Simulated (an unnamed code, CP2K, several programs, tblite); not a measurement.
Energy against volume for an ordered 8-atom cell of Hg2SO on the zincblende lattice (P-4m2), at fixed shape and fractional coordinates, computed by several methods (PBE and r2SCAN, where shown, with plane waves in the unnamed code); the cell shown is that of r2SCAN. With free coordinates or axes held, a curve is too stiff, and on another method's shape its minimum isn't the method's own volume. It is tetragonal, P-4m2 (No. 115); a = 4.112 Å, c = 10.015 Å in the conventional setting, 21.17 Å³ an atom. Around O lie 4 Hg at 2.26–2.30 Å; around Hg lie 4 O at 2.26 Å; around Hg lie 2 O at 2.30 Å and 2 S at 2.55 Å; around S lie 4 Hg at 2.55 Å; around Hg lie 4 S at 2.55 Å. The cell comes from a prototype generator: it can be a known phase or a hypothetical one. Spin polarisation is off. Energies count from each curve's lowest point; fits are third-order Birch-Murnaghan.

```cif
data_structure
_symmetry_space_group_name_H-M 'P-4m2'
_symmetry_Int_Tables_number 115
_cell_length_a 4.1123
_cell_length_b 4.1123
_cell_length_c 10.0147
_cell_angle_alpha 90.000
_cell_angle_beta 90.000
_cell_angle_gamma 90.000
_cell_volume 169.36
loop_
_atom_site_label
_atom_site_type_symbol
_atom_site_symmetry_multiplicity
_atom_site_Wyckoff_symbol
_atom_site_fract_x
_atom_site_fract_y
_atom_site_fract_z
_atom_site_occupancy
O1 O 2 g 0.50000 0.00000 0.09443 1
Hg1 Hg 1 b 0.50000 0.50000 0.00000 1
Hg2 Hg 2 e 0.00000 0.00000 0.80160 1
S1 S 2 g 0.50000 0.00000 0.65130 1
Hg3 Hg 1 c 0.50000 0.50000 0.50000 1
```

Problem. PBE/DZVP (CP2K), on the shape of the cell shown, gives
```
V (Å³/atom)  E (meV/atom)
     18.630        167.55
     19.900         61.89
     21.170         11.22
     22.440          0.00
     23.710         16.36
```
What equilibrium volume and bulk modulus follow?

Solution. V₀ = 22.26 Å³ an atom and B₀ = 64 GPa.

GFN2-xTB (tblite), on the shape of the cell shown, as a cluster of 32 atoms at the zone centre:
```tsv
V (Å³/atom)	E (meV/atom)
18.630	139.59
19.900	79.03
21.170	39.07
22.440	13.88
23.710	0.00
```
The lowest point is an end point, so the minimum isn't bracketed.

PBE/SZV (CP2K), on the shape of the cell shown:
```csv
V (Å³/atom),E (meV/atom)
18.630,230.24
19.900,91.36
21.170,20.91
22.440,0.00
23.710,14.12
```
V₀ = 22.50 Å³ an atom and B₀ = 77 GPa.

Problem. GFN1-xTB (tblite), on the shape of the cell shown, as a cluster of 32 atoms at the zone centre, gives

| V (Å³/atom) | E (meV/atom) |
| --- | --- |
| 18.630 | 2.82 |
| 19.900 | 0.00 |
| 21.170 | 21.01 |
| 22.440 | 59.75 |
| 23.710 | 111.96 |

What equilibrium volume and bulk modulus follow?

Solution. V₀ = 19.38 Å³ an atom and B₀ = 51 GPa.

r2SCAN, on the shape of its own relaxed cell:

| V (Å³/atom) | E (meV/atom) |
| --- | --- |
| 19.900 | 20.65 |
| 20.535 | 4.85 |
| 21.170 | 0.00 |
| 21.805 | 4.33 |
| 22.440 | 16.37 |

V₀ = 21.17 Å³ an atom and B₀ = 77 GPa.

Wall times, where recorded: r2SCAN single point in the unnamed code (5 runs, 8 atoms), 15 to 17 s each on 2 threads. They ran on Arm Neoverse V1. The hosts were shared, so the times are rough. The unnamed code was a development build.
